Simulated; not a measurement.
Input file of a DFT run on TiO with the program:

```yaml
crystal:
  lattice:
    - [0.0, 2.1330658718, 2.1330658718]
    - [2.1119464077, 0.0211194641, 2.1119464077]
    - [2.1119464077, 2.1119464077, 0.0211194641]
  atoms:
    - { symbol: Ti, position: [0.5, 0.5, 0.5], spin: 0.05 }
    - { symbol: O, position: [0.0, 0.0, 0.0] }
basis:
  ecutwfc: 420
  ecutrho_ratio: 4
kpoints:
  mp_grid: { grid: [12, 12, 12] }
hamiltonian:
  xc: pbesol
scf:
  occupations: { method: gaussian, width: 0.05 }
output:
  forces: true
  stress: true
  eigenvalues: true
  populations: true
magnetization:
  spin_polarized: true
```

The start was a prototype's sites filled with these elements. The Crystallography Open Database lists the compound in space groups C2/m, P-6m2, so this is a trial structure.

Problem. What will the run give?

Solution. Pressure 0.0 GPa, gap on the mesh zero (metallic), no spin moment left (PBEsol, scalar-relativistic).

Output, machine lines left out:

```
Pseudopotentials: kind: paw
Pseudopotential: Ti, paw, valence charge 12, recommended cutoff 420 eV (normal), Ti.paw
Pseudopotential: O, paw, valence charge 6, recommended cutoff 420 eV (normal), O.paw
Crystal: 2 atoms, lattice volume = 18.838 Å³
Basis set: ecut = 420 eV, 339 PW (Γ), exchange–correlation on 48×40×40 points (8 copies of the dense FFT grid, shifted against one another)
Bands: 14, of which v1, the nominal top of the filled ones, is band 9 counted from 1 (8 counted from 0)
Symmetry: 8 space group operations
Space group: Immm (ITA 71), of the structure as read, at distance tolerance 2.7e-5 Å
Magnetic group: BNS 71.533 (UNI 631), of the structure as read, at distance tolerance 2.7e-5 Å
k-points: 280 of 1728
Initial density: superposition of atomic densities (chi_scale 0.1, normalization cell, long waves kept (reshape's long-wave potential 0.00 eV rms))
Starting moments: Σ|m| = 0.05 μB on 1 of 2 sites
Initial wavefunctions: pseudopotential atomic-orbital guess
Functional: x = pbesol(κ = 0.804, μ = 0.12346), c = pbesol(β = 0.046)
```

SCF trace (energy estimate counted from the last row):
```tsv
iteration	ΔE (eV)	density residual (eV)	M (μB)
1	0.643	6.89e-1	0.009
2	0.311	2.40e-1	0.009
3	0.010	8.13e-3	0.005
4	-1.4e-04	6.68e-4	0.003
5	1.5e-05	1.26e-5	0.001
6	0.000	8.87e-7	0.001
7	0.000	1.39e-8	0.000
8	0.000	1.38e-9	0.000
9	0.000	5.93e-11	0.000
10	0.000	1.70e-11	0.000
```

```
SCF 1 converged in 10 iterations: F = -3037.077566 eV  dr2 = 1.70e-11
SCF converged after 10 iterations
Magnetization: 0.0000 μB (9.0000 up, 9.0000 down)
Absolute magnetization: 0.0000 μB (∫|ρ↑−ρ↓|, with the PAW one-centre terms)
Per-site moments (μB) at R_I (Å): [(0.00000, 0.87118), (0.00000, 0.87118)]
Free energy (F): -3037.077566 eV
E sigma→0 (E₀):  -3037.076656 eV
Entropy (-TS):   -0.001820 eV (-0.910 meV/atom)
Fermi energy:    18.127484 eV
--- Forces (eV/Å), atoms counted from 1 ---
  atom   1  Ti     0.00000000     0.00000000     0.00000000
  atom   2  O      0.00000000     0.00000000     0.00000000
--- Stress (GPa, compression-positive) ---
        0.162855       0.000000       0.000000
        0.000000      -0.033531      -0.368557
        0.000000      -0.368557      -0.033531
  P = ⅓ Tr σ = 0.0319 GPa (0.319 kbar)
--- Löwdin populations: 2 sites ---
  site symbol       q [e]    m [muB]
     0     Ti     11.2740     0.0000
     1      O      6.6449     0.0000
```

Absolute energies hang on the potentials; compare differences alone.

The starting moments died out; a magnetic state reached from other starts isn't excluded. Compounds of this kind are often insulators, so the metal found may come from the functional, which lacks a U or exact exchange, or from the structure. No antiparallel order was tried, and in such compounds it can hold moments and open a gap where a parallel start collapses.

Time and hardware: of two timed runs behind this (inputs of 2 atoms), the shorter needed 1.1 s of wall time and the longer 2.2 s, on 4 threads (processor not recorded). Among them: PBEsol single point, 2.2 s. The program was a development build.
